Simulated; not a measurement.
**GaN: further runs on a relaxed guess**

This session takes a relaxed cell of GaN and sets out to see whether it has a gap, which orbitals make up the states near it and how charge is shared.

Method: DFT PBE, scalar-relativistic, plane waves, PAW.

1 further run of the same task is left out (set aside as unsound or not needed).

## 1. The starting structure

It takes space group P4_12_12 (No. 92, tetragonal). The conventional cell has a = 5.569 Å, b = 5.569 Å, c = 3.007 Å, α = 90.00°, β = 90.00°, γ = 90.00°. Around Ga (site symmetry 2) lie 4 N at 1.97 to 2.02 Å. N (site symmetry 2) has 4 Ga at 1.97 to 2.02 Å as nearest neighbours.

As a file:

```cif
data_structure
_symmetry_space_group_name_H-M 'P4_12_12'
_symmetry_Int_Tables_number 92
_cell_length_a 5.5685
_cell_length_b 5.5685
_cell_length_c 3.0072
_cell_angle_alpha 90.000
_cell_angle_beta 90.000
_cell_angle_gamma 90.000
_cell_volume 93.25
loop_
_atom_site_label
_atom_site_type_symbol
_atom_site_symmetry_multiplicity
_atom_site_Wyckoff_symbol
_atom_site_fract_x
_atom_site_fract_y
_atom_site_fract_z
_atom_site_occupancy
Ga1 Ga 4 a 0.67013 0.67013 0.50000 1
N1 N 4 a 0.83253 0.83253 0.00000 1
```

The cell was relaxed beforehand at this level, from a generated guess; it needn't be the stable form of this composition. At a tolerance of 0.02 Å it has space group P4_12_12 (No. 92); it has 11.66 Å³/atom, an uncorrected energy of -0.08 eV/atom over the elements.

## 2. Static run: bands, density of states and charges

Contents of input.yaml:

```yaml
crystal:
  lattice:
    - [5.5685301797, 0.0, 0.0]
    - [0.0, 5.5685301797, 0.0]
    - [0.0, 0.0, 3.0072211956]
  atoms:
    - { symbol: Ga, position: [0.6701335156, 0.6701335156, 0.5] }
    - { symbol: Ga, position: [0.1701335156, 0.8298664844, 0.25] }
    - { symbol: Ga, position: [0.3298664844, 0.3298664844, 0.0] }
    - { symbol: Ga, position: [0.8298664844, 0.1701335156, 0.75] }
    - { symbol: "N", position: [0.832531596, 0.832531596, 0.0] }
    - { symbol: "N", position: [0.332531596, 0.667468404, 0.75] }
    - { symbol: "N", position: [0.167468404, 0.167468404, 0.5] }
    - { symbol: "N", position: [0.667468404, 0.332531596, 0.25] }
basis:
  ecutwfc: 420
kpoints:
  mp_grid: { grid: [6, 6, 10] }
  band_path:
    path:
      - [[0.0, 0.0, 0.0], [0.0, 0.5, 0.0], [0.5, 0.5, 0.0], [0.0, 0.0, 0.0], [0.0, 0.0, 0.5], [0.0, 0.5, 0.5], [0.5, 0.5, 0.5], [0.0, 0.0, 0.5]]
      - [[0.0, 0.5, 0.0], [0.0, 0.5, 0.5]]
      - [[0.5, 0.5, 0.0], [0.5, 0.5, 0.5]]
    npoints: 14
hamiltonian:
  xc: pbe
scf:
  occupations: { method: gaussian, width: 0.02 }
  n_extra_bands: 20
output:
  forces: true
  stress: true
  eigenvalues: true
  populations: true
  dos: { projected: true, de: 0.02, nscf_kmesh: { grid: [9, 9, 15] } }
  bader: true
  write_density: true
  write_potential: true
  elf: true
  volumetric_format: npy
```

The run is started by

```bash
> dft run input.yaml --threads 1 --pin off --max-ram 2560MiB --backend cpu --events-out ev --progress --plain --runs-dir out
```

Output:

```text
Warning: RAYON_NUM_THREADS=1 ignored (pool sized by the plan → 1); use --threads N
scf.n_extra_bands = 20 over 36 filled bands (N_el = 72.0): the run solves 56 bands
Engine: dft, aarch64-unknown-linux-gnu
Pseudopotentials: kind: paw
Pseudopotential: Ga, paw, valence charge 13, recommended cutoff 420 eV (normal), Ga.paw
Pseudopotential: N, paw, valence charge 5, recommended cutoff 420 eV (normal), N.paw
Functional definition: PBE
  parameter kappa = 0.804
  parameter beta = 0.06672455060314922
  exchange = pbe_x(kappa = kappa, mu = beta*pi^2/3)
  correlation = pbe_c(beta = beta)
Crystal: 8 atoms, lattice volume = 93.250 Å³
Basis set: ecut = 420 eV, 1799 PW (Γ), exchange–correlation on 80×80×48 points (8 copies of the dense FFT grid, shifted against one another)
Bands: 56, of which v1, the nominal top of the filled ones, is band 36 counted from 1 (35 counted from 0)
Symmetry: 8 space group operations
Space group: P41212 (ITA 92), of the structure as read, at distance tolerance 4.5e-5 Å
k-points: 60 of 360 (time reversal used)
Non-local potential: Ga, projectors of the file, l = 0: 2, l = 1: 2, l = 2: 3, l = 3: 1
Non-local potential: N, projectors of the file, l = 0: 2, l = 1: 2, l = 2: 1
PAW form: soft (Blöchl's): semilocal exchange-correlation on the pseudo side does not see the compensation charge
PAW one-centre angular grid: Ga, 590 points (default); XC on 64 Gauss nodes
PAW one-centre angular grid: N, 110 points (default); XC on 64 Gauss nodes
Initial density: superposition of atomic densities (neutral atoms: chi_scale 0, normalization atom), corrected by the library's trained network
Initial wavefunctions: pseudopotential atomic-orbital guess
Functional: x = pbe(κ = 0.804, μ = 0.2195149727645171), c = pbe(β = 0.06672455060314922)
SCF iter   1: F=—  HF=-16668.769669 eV  |F-HF|=—  |Δ(HF+E_count)|=         —  Δρ=1.92e-3  dr2=2.02e-3  ethr=1.77e-3  ⟨swp⟩=6.0  Hψ=13768  notcnv=0  defer=46
preconditioner: auto → Resta (q_TF=auto, 2.613 Å⁻¹)  ε∞=3.7  [insulator: Δε(μ)=1.159 eV  Ē_g=19.838 eV  σ=0.020 eV  W_gap=1.00  n_scr=30 (ndim 8)  ℏωp=32.6 eV  f_vac=0.028  D(μ)=0.00/eV (n_scr^D=0)  ε∞_Penn≈3.7]
SCF iter   2: F=—  HF=-16668.770114 eV  |F-HF|=—  |Δ(HF+E_count)|=   4.45e-4  Δρ=1.03e-3  dr2=6.17e-4  ethr=2.81e-6  ⟨swp⟩=1.9  Hψ=5744  notcnv=0  defer=387
SCF iter   3: F=—  HF=-16668.770519 eV  |F-HF|=—  |Δ(HF+E_count)|=   4.05e-4  Δρ=2.85e-4  dr2=7.06e-5  ethr=8.56e-7  ⟨swp⟩=2.5  Hψ=4880  notcnv=0  defer=387
SCF iter   4: F=—  HF=-16668.770477 eV  |F-HF|=—  |Δ(HF+E_count)|=   4.16e-5  Δρ=1.11e-4  dr2=9.52e-6  ethr=9.80e-8  ⟨swp⟩=2.0  Hψ=4586  notcnv=0  defer=387
SCF iter   5: F=—  HF=-16668.770484 eV  |F-HF|=—  |Δ(HF+E_count)|=   6.65e-6  Δρ=3.74e-5  dr2=1.87e-6  ethr=1.32e-8  ⟨swp⟩=2.0  Hψ=4620  notcnv=0  defer=387
SCF iter   6: F=—  HF=-16668.770486 eV  |F-HF|=—  |Δ(HF+E_count)|=   1.43e-6  Δρ=1.45e-5  dr2=2.03e-7  ethr=2.59e-9  ⟨swp⟩=2.0  Hψ=4704  notcnv=0  defer=387
SCF iter   7: F=-16668.770486 eV  HF=-16668.770486 eV  |F-HF|=2.17e-8  |Δ(HF+E_count)|=   1.49e-7  Δρ=5.50e-6  dr2=3.05e-8  ethr=1.39e-10  ⟨swp⟩=12.3  Hψ=22385  notcnv=0
SCF 1 converged in 7 iterations: F = -16668.770486 eV  dr2 = 3.05e-8
NSCF: frozen V_eff on 129 k-points
NSCF: frozen V_eff on 120 k-points
SCF converged after 7 iterations
Free energy (F): -16668.770486 eV
Harris-Foulkes:  -16668.770486 eV  (|F-HF|=2.17e-8)
Internal energy: -16668.770486 eV  (E = F + TS)
E sigma→0 (E₀):  -16668.770486 eV
Fermi energy:    10.092133 eV
--- Per-component energies (eV) ---
  E_band       = -43.710488
  E_kinetic    = 982.347131
  E_local      = -7944.568121  (includes V_loc(G=0)·N_el)
  E_nonlocal   = 1898.560142
  E_hartree    = 3652.855428
  E_xc         = -512.735970
  E_vxc        = -533.344326  (∫ρ·V_xc dr)
  E_paw        = -8482.570097  (= ΣΔE_a)
  E_vpaw       = -1752.411033  (= ΣTr[D̂ρ^β])
  E_aug_tail   = 0.000278  (compensation charges beyond the density's cutoff)
  E_ewald      = -6262.659277
  E_smearing   = -0.000000  (= −TS)
  E_closure    = 0.000000  (closes the sum)
  Σ components = -16668.770486   (vs F -16668.770486, Δ=0.00e0)
--- Forces (eV/Å), atoms counted from 1 ---
  atom   1  Ga     0.00031926     0.00031926    -0.00000000
  atom   2  Ga     0.00031926    -0.00031926     0.00000000
  atom   3  Ga    -0.00031926    -0.00031926     0.00000000
  atom   4  Ga    -0.00031926     0.00031926     0.00000000
  atom   5  N     -0.00010567    -0.00010567    -0.00000000
  atom   6  N     -0.00010567     0.00010567     0.00000000
  atom   7  N      0.00010567     0.00010567     0.00000000
  atom   8  N      0.00010567    -0.00010567     0.00000000
  max |Σ_I F_I| component: 2.04e-16 eV/Å
--- Stress (GPa, compression-positive) ---
       -0.001595       0.000000       0.000000
        0.000000      -0.001595       0.000000
        0.000000       0.000000       0.013702
  P = ⅓ Tr σ = 0.0035 GPa (0.035 kbar)
--- Band table (eV; the first three rows and the last of 60) ---
  k-point 0: bands = ["-6.5363", "-5.4895", "-5.4895", "-5.0811", "-4.3370", "-4.3370", "-4.2612", "-4.2292", "-4.1868", "-4.1466", "-4.1466", "-4.1200", "-4.0902", "-4.0902", "-4.0564", "-4.0468", "-4.0016", "-4.0016", "-3.9864", "-3.9757", "-3.9553", "-3.1797", "-2.7423", "-2.7423", "2.3569", "4.1412", "4.1412", "4.2387", "6.3943", "8.6404", "8.6404", "9.0383", "9.1128", "9.1834", "9.1834", "9.4040", "10.6759", "14.0132", "14.0132", "16.0954", "16.8487", "16.9754", "16.9754", "17.1383", "18.3705", "19.1887", "19.1887", "19.8905", "21.5219", "22.3517", "22.8654", "22.8654", "23.2469", "24.5936", "25.8781", "25.8781"]
  k-point 1: bands = ["-6.4305", "-5.5277", "-5.4145", "-5.1281", "-4.3230", "-4.3076", "-4.2735", "-4.2164", "-4.1856", "-4.1755", "-4.1660", "-4.1293", "-4.0979", "-4.0885", "-4.0609", "-4.0290", "-4.0284", "-3.9937", "-3.9777", "-3.9733", "-3.9359", "-2.9946", "-2.7675", "-2.5931", "2.4629", "3.9442", "4.3597", "4.4117", "6.5054", "7.6597", "8.1640", "8.3044", "8.4914", "9.1914", "9.3642", "9.4404", "11.5150", "14.2015", "14.6309", "15.7616", "16.5438", "16.8153", "17.1873", "17.4858", "17.9082", "18.6551", "20.0421", "20.0559", "21.3374", "21.4317", "21.8175", "23.3148", "23.3653", "24.6677", "25.0625", "25.6660"]
  k-point 2: bands = ["-6.1347", "-5.5446", "-5.3125", "-5.2440", "-4.2845", "-4.2757", "-4.2407", "-4.2360", "-4.1953", "-4.1795", "-4.1756", "-4.1393", "-4.1081", "-4.0956", "-4.0664", "-4.0361", "-4.0359", "-4.0075", "-3.9617", "-3.9520", "-3.8713", "-2.6908", "-2.5487", "-2.3239", "2.7781", "3.5951", "4.6265", "4.8174", "6.7400", "6.7648", "6.8635", "7.2016", "7.2946", "8.8997", "9.2267", "9.5082", "12.6916", "14.5177", "14.8764", "15.5176", "15.6339", "16.4299", "16.7199", "17.2513", "18.8301", "18.9638", "20.4832", "20.7701", "21.0185", "21.1199", "21.2462", "21.4436", "23.9329", "24.1009", "25.4057", "26.0476"]
  k-point 59: bands = ["-5.3968", "-5.3968", "-5.3968", "-5.3968", "-4.2634", "-4.2634", "-4.2634", "-4.2634", "-4.1364", "-4.1364", "-4.1364", "-4.1364", "-4.0623", "-4.0623", "-4.0623", "-4.0623", "-3.9085", "-3.9085", "-3.9085", "-3.9085", "-2.2630", "-2.2630", "-2.2630", "-2.2630", "2.9427", "2.9427", "2.9427", "2.9427", "6.9081", "6.9081", "6.9081", "6.9081", "8.3270", "8.3270", "8.3270", "8.3270", "13.5817", "13.5817", "13.5817", "13.5817", "15.7362", "15.7362", "15.7362", "15.7362", "19.3287", "19.3287", "19.3287", "19.3287", "21.0891", "21.0891", "21.0891", "21.0891", "24.3358", "24.3358", "24.3358", "24.3358"]
--- Löwdin populations: 8 sites ---
  site symbol       q [e]
     0     Ga     12.2369
     1     Ga     12.2369
     2     Ga     12.2369
     3     Ga     12.2369
     4      N      5.7204
     5      N      5.7204
     6      N      5.7204
     7      N      5.7204
  spilling = 0.002373 (of n_electrons = 72.000000)
--- Bader charges: 8 sites ---
  site symbol  charge [e]  shift [e]
     0     Ga      1.5327     0.0096
     1     Ga      1.5327     0.0096
     2     Ga      1.5327     0.0096
     3     Ga      1.5327     0.0096
     4      N     -1.5327     0.0096
     5      N     -1.5327     0.0096
     6      N     -1.5327     0.0096
     7      N     -1.5327     0.0096
  estimated error of the sums over rays = 3.6e-4 e
```

Wall time 3.9 min (1 thread of Arm Neoverse V1, shared host); peak memory 0.63 GiB.

By site:

| atom | Löwdin electrons | Bader charge (e) | Bader volume (Å³) |
| --- | --- | --- | --- |
| Ga1 | 12.24 | +1.53 | 10.0 |
| Ga2 | 12.24 | +1.53 | 10.0 |
| Ga3 | 12.24 | +1.53 | 10.0 |
| Ga4 | 12.24 | +1.53 | 10.0 |
| N5 | 5.72 | -1.53 | 13.3 |
| N6 | 5.72 | -1.53 | 13.3 |
| N7 | 5.72 | -1.53 | 13.3 |
| N8 | 5.72 | -1.53 | 13.3 |

The Löwdin counts miss 0.17 of the 72 electrons, which the atomic orbitals do not span, so they are no charges.

From bands.tsv, the levels nearest the gap at the path's corners, in eV from the valence-band top:

| point | band 33 | band 34 | band 35 | band 36 | band 37 | band 38 | band 39 | band 40 |
| --- | --- | --- | --- | --- | --- | --- | --- | --- |
| Γ | -0.40 | -0.33 | -0.33 | -0.11 | 1.17 | 4.50 | 4.50 | 6.58 |
| X | -0.70 | -0.70 | -0.41 | -0.41 | 3.56 | 3.56 | 4.91 | 4.91 |
| M | -0.61 | -0.61 | -0.44 | -0.44 | 4.10 | 4.10 | 4.19 | 4.19 |
| Γ | -0.40 | -0.33 | -0.33 | -0.11 | 1.17 | 4.50 | 4.50 | 6.58 |
| Z | -1.90 | -1.90 | -1.40 | -1.40 | 3.14 | 3.14 | 4.56 | 4.56 |
| R | -1.18 | -1.18 | -0.72 | -0.72 | 3.64 | 3.64 | 4.71 | 4.71 |
| A | -1.18 | -1.18 | -1.18 | -1.18 | 4.07 | 4.07 | 4.07 | 4.07 |
| Z | -1.90 | -1.90 | -1.40 | -1.40 | 3.14 | 3.14 | 4.56 | 4.56 |
| X | -0.70 | -0.70 | -0.41 | -0.41 | 3.56 | 3.56 | 4.91 | 4.91 |
| R | -1.18 | -1.18 | -0.72 | -0.72 | 3.64 | 3.64 | 4.71 | 4.71 |
| M | -0.61 | -0.61 | -0.44 | -0.44 | 4.10 | 4.10 | 4.19 | 4.19 |
| A | -1.18 | -1.18 | -1.18 | -1.18 | 4.07 | 4.07 | 4.07 | 4.07 |

Highest filled and lowest empty level along the path:

```
distance (1/Å)  highest filled (eV)  lowest empty (eV)
          0.00                -0.11               1.17
          0.16                -0.23               1.68
          0.32                -0.31               2.52
          0.48                -0.37               3.26
          0.64                -0.40               3.55
          0.81                -0.39               3.53
          0.97                -0.41               3.72
          1.13                -0.44               4.10
          1.36                -0.28               3.38
          1.58                -0.07               2.58
          1.81                -0.09               1.46
          2.08                -0.13               1.68
          2.37                -0.01               3.34
          2.67                -0.41               3.67
          2.97                -1.40               3.14
          3.13                -1.18               3.27
          3.29                -0.84               3.60
          3.45                -0.72               3.66
          3.62                -0.73               3.59
          3.78                -0.83               3.46
          3.94                -1.03               3.62
          4.10                -1.18               4.07
          4.33                -0.89               3.50
          4.56                -0.87               3.42
          4.78                -1.28               3.20
          4.97                -0.46               3.61
          5.27                -0.75               4.30
          5.57                -0.77               4.09
          5.87                -0.72               3.66
          6.09                -0.70               4.26
          6.39                -0.81               4.89
          6.69                -0.90               4.58
          6.99                -1.18               4.07
```

Counts of states by energy window (eV from the valence-band top), total and by projection:

```
from  to  total  Ga 4s  Ga 4p  N 2s  N 2p
  -7  -6   2.65   0.87   0.28  0.10  1.34
  -6  -5   2.63   0.61   0.40  0.16  1.40
  -5  -4   2.73   0.41   0.51  0.22  1.54
  -4  -3   2.42   0.17   0.53  0.10  1.56
  -3  -2   4.17   0.18   0.77  0.14  2.98
  -2  -1   4.39   0.13   0.57  0.08  3.49
  -1   0   4.81   0.08   0.45  0.05  4.12
   0   1   0.01   0.00   0.00  0.00  0.01
   1   2   0.03   0.01   0.00  0.01  0.00
   2   3   0.17   0.04   0.02  0.05  0.05
   3   4   2.12   0.47   0.77  0.33  0.44
   4   5   3.36   0.84   1.14  0.43  0.78
   5   6   3.43   0.91   1.09  0.29  0.93
   6   7   2.56   0.80   0.72  0.10  0.76
```

Below -7 eV lie 48 or so more states.

Density in a lattice plane of the grid's cell (edges 5.57 and 3.01 Å, at 0.167 of the third edge), which holds Ga and N.

Values in e/Å³, 6 rows by 12 columns:
```
 0.38  0.31  0.43  0.43  0.33  0.18  0.09  0.12  0.37  3.78 22.89  3.63
 0.61  1.23  2.13  1.28  0.38  0.12  0.07  0.11  0.38  3.77 22.89  3.64
 0.61  2.42  3.57  2.41  0.47  0.11  0.08  0.17  0.33  0.55  0.73  0.47
 0.30  1.12  2.13  1.22  0.35  0.12  0.13  0.28  0.45  0.39  0.23  0.16
 0.13  0.25  0.43  0.43  0.32  0.19  0.16  0.28  0.42  0.37  0.23  0.13
 0.15  0.13  0.19  0.32  0.42  0.25  0.14  0.18  0.30  0.54  0.73  0.40
```
Columns run along the first of these edges and rows up along the second, over one cell in 12 and 6 even steps from the bottom left corner. Atoms in the plane (fractional): Ga at (0.83, 0.75), N at (0.17, 0.50).

ELF in the same plane.

Values, 6 rows by 12 columns:
```
0.20 0.43 0.54 0.44 0.26 0.19 0.12 0.14 0.20 0.09 0.03 0.11
0.38 0.80 0.74 0.85 0.63 0.22 0.07 0.17 0.22 0.08 0.03 0.11
0.67 0.72 0.09 0.71 0.63 0.13 0.09 0.42 0.44 0.24 0.20 0.22
0.49 0.78 0.74 0.79 0.44 0.12 0.23 0.59 0.67 0.52 0.22 0.14
0.11 0.38 0.54 0.38 0.20 0.16 0.30 0.52 0.56 0.44 0.22 0.10
0.11 0.09 0.14 0.19 0.21 0.19 0.21 0.30 0.29 0.22 0.20 0.20
```
Columns run along the first of these edges and rows up along the second, over one cell in 12 and 6 even steps from the bottom left corner. Atoms in the plane (fractional): Ga at (0.83, 0.75), N at (0.17, 0.50).

Both are smooth fields of the valence electrons: close to the nuclei they are not physical.

Maxima of ELF outside the ion cores: 0.85 on the N–Ga line, 0.7 Å from N; 0.84 in the shell around N, 0.7 Å from N.

## 3. A run with other settings

Contents of input.yaml:

```yaml
crystal:
  lattice:
    - [5.5685301797, 0.0, 0.0]
    - [0.0, 5.5685301797, 0.0]
    - [0.0, 0.0, 3.0072211956]
  atoms:
    - { symbol: Ga, position: [0.6701335156, 0.6701335156, 0.5] }
    - { symbol: Ga, position: [0.1701335156, 0.8298664844, 0.25] }
    - { symbol: Ga, position: [0.3298664844, 0.3298664844, 0.0] }
    - { symbol: Ga, position: [0.8298664844, 0.1701335156, 0.75] }
    - { symbol: "N", position: [0.832531596, 0.832531596, 0.0] }
    - { symbol: "N", position: [0.332531596, 0.667468404, 0.75] }
    - { symbol: "N", position: [0.167468404, 0.167468404, 0.5] }
    - { symbol: "N", position: [0.667468404, 0.332531596, 0.25] }
basis:
  ecutwfc: "120 eV"
kpoints:
  mp_grid: { grid: [6, 6, 10] }
hamiltonian:
  xc: pbe
scf:
  occupations: { method: gaussian, width: 0.02 }
  max_iter: 50
output:
  forces: true
  eigenvalues: true
  stress: true
```

The run is started by

```bash
> dft run input.yaml --threads 1 --pin off --max-ram 2560MiB --backend cpu --events-out ev --progress --plain --runs-dir out
```

Output, cut to the lines that bear on the results:

```text
Warning: basis.ecutwfc = 120 eV is below the records' recommended 420 eV, and the density's cutoff is lower with it unless basis.ecutrho_ratio is high enough to keep the records' density cutoff: compare with a run at a higher cutoff
Warning: RAYON_NUM_THREADS=1 ignored (pool sized by the plan → 1); use --threads N
[...]
[... 4 set-up lines as earlier in the session ...]
[...]
Crystal: 8 atoms, lattice volume = 93.250 Å³
Basis set: ecut = 120 eV, 281 PW (Γ), exchange–correlation on 40×40×24 points (8 copies of the dense FFT grid, shifted against one another)
Bands: 44, of which v1, the nominal top of the filled ones, is band 36 counted from 1 (35 counted from 0)
[... 2 set-up lines as earlier in the session ...]
k-points: 60 of 360 (time reversal used)
[...]
SCF iter   9: F=-16253.601767 eV  HF=-16253.601767 eV  |F-HF|=5.10e-9  |Δ(HF+E_count)|=   1.61e-7  Δρ=4.94e-6  dr2=1.42e-8  ethr=1.39e-10  ⟨swp⟩=7.5  Hψ=9340  notcnv=0
[...]
SCF converged after 9 iterations
Free energy (F): -16253.601767 eV
[...]
E sigma→0 (E₀):  -16253.601731 eV
Entropy (-TS):   -0.000072 eV (-0.009 meV/atom)
Fermi energy:    9.751307 eV
[...]
--- Forces (eV/Å), atoms counted from 1 ---
  atom   1  Ga    -0.40062337    -0.40062337    -0.00000000
  atom   2  Ga    -0.40062337     0.40062337    -0.00000000
  atom   3  Ga     0.40062337     0.40062337     0.00000000
  atom   4  Ga     0.40062337    -0.40062337    -0.00000000
  atom   5  N      0.13492540     0.13492540     0.00000000
  atom   6  N      0.13492540    -0.13492540    -0.00000000
  atom   7  N     -0.13492540    -0.13492540    -0.00000000
  atom   8  N     -0.13492540     0.13492540     0.00000000
[...]
--- Stress (GPa, compression-positive) ---
      -65.442574       0.000000       0.000000
        0.000000     -65.442574       0.000000
        0.000000       0.000000     -69.129628
  P = ⅓ Tr σ = -66.6716 GPa (-666.716 kbar)
--- Band table (eV; the first three rows and the last of 60) ---
[...]
```

It took 6.9 s on 1 thread of Arm Neoverse V1, shared host; peak memory 0.32 GiB.

## 4. Can this result be trusted?

This run ends as converged, with warnings (cutoff below recommended). It gives a pressure of -67 GPa, far from the sound run.

In the input, basis.ecutwfc is 120 eV. With so few plane waves the basis is incomplete by a wide margin. The potentials' recommended cutoff is 420 eV.

The way back: set basis.ecutwfc to 420.

| run | ending | energy change | pressure (GPa) | gap (eV) | force (eV/Å) | cycles | time |
| --- | --- | --- | --- | --- | --- | --- | --- |
| step 2 | converged | 0 | 0.0 | 1.17 | 0.00 | 7 | 3.9 min |
| altered | converged | +51.90 eV/atom | -66.7 | 0.00 | 0.57 | 9 | 6.9 s |

Changing the cutoff moves the energy by +51.90 eV/atom, and the pressure goes from 0.0 to -66.7 GPa, the gap on the mesh closes (it was 1.17 eV) and the largest force goes from 0.00 to 0.57 eV/Å. The lower cutoff gives the higher energy: the smaller basis describes the state less well. The log warns that the cutoff is under what these potentials recommend, so the shift is basis error.

## 5. Results

| quantity | value |
| --- | --- |
| gap | 1.17 eV, indirect on the path |
| Bader charges | Ga +1.53, N -1.53 e |

In words: It has a gap of 1.17 eV, with the valence top between Γ and Z and the conduction bottom at Γ on the path. Of the projected weight, the top eV of the valence band is N 2p (86 %), and the lowest eV of the conduction band N 2s (37 %) and Ga 4s (36 %). The charge transfer is moderate (1.5 e by Bader), and the ELF peak of 0.85 on the N–Ga line shows directed, polar covalent bonding.
